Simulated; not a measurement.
# Lu-175 NMR of the central transition in LuPO4

Cell: an entry of the Crystallography Open Database (COD) (listed for 873 K) whose atoms were relaxed with PBE, the cell held.

Space group I4_1/amd:1 (No. 141); a = 6.8132, c = 5.9814 Å.

```csv
site,Wyckoff,site symmetry,x,y,z
Lu,4a,-4m2,0.0000,0.5000,0.2500
P,4b,-4m2,0.0000,0.0000,0.5000
O,16h,.m.,0.0000,0.1772,0.3372
```

One atom of each set is listed; the run and its k-mesh use a cell of 12 atoms with edges of 5.67, 5.67, 5.67 Å.

The numbers come from a DFT calculation (r2SCAN, plane waves and PAW, scalar-relativistic, 500 eV cutoff, Γ-centred 5×5×5 k-points, Fermi–Dirac smearing 0.02 eV).

Lu-175 has I = 7/2 and Q = 3490 mb (Pyykkö 2018); at 35.2 T its Larmor frequency is ν₀ = 171.1 MHz (from the bare nuclear moment; shielding lowers the observed one by a per cent or two). Only the quadrupole interaction is simulated: positions count from each site's isotropic chemical shift, and shift anisotropy, dipolar and J coupling are left out.

(1) Give C_Q, η, the quadrupolar product P_Q = |C_Q|(1 + η²/3)^½, the second-order isotropic shift and the breadth of the pattern (static powder) for each Lu site.

## Answers

(1) 

| site | first shell | C_Q (MHz) | η | P_Q (MHz) | δ_QIS (ppm) | breadth (kHz) |
| --- | --- | --- | --- | --- | --- | --- |
| Lu | 8 O at 2.26–2.35 Å | -243 | 0.00 | 243 | -5163 | 4602 |

δ_QIS = −(ν_Q²/30ν₀²)[I(I+1) − 3/4](1 + η²/3) × 10⁶ ppm with ν_Q = 3|C_Q|/[2I(2I−1)]; it falls as 1/B₀² in ppm, and the breadth as 1/B₀ in kHz.

An axis of threefold or higher order runs through Lu, so V_zz lies along it and η is zero.

The largest force is 0.5 eV/Å, so the atoms aren't at the calculated equilibrium and relaxing them would move these values. Without spin–orbit coupling the gradients at and beside Lu can be off by some per cent, at some sites by more.

The run behind this (12 atoms in its input) took 37 s of wall time on one thread of Arm Neoverse V1. Launch command: `dft run input.yaml --threads 1 --pin off --max-ram 2560MiB --backend cpu --events-out ev --progress --plain --runs-dir out`. The host was shared, and the program was a development build.
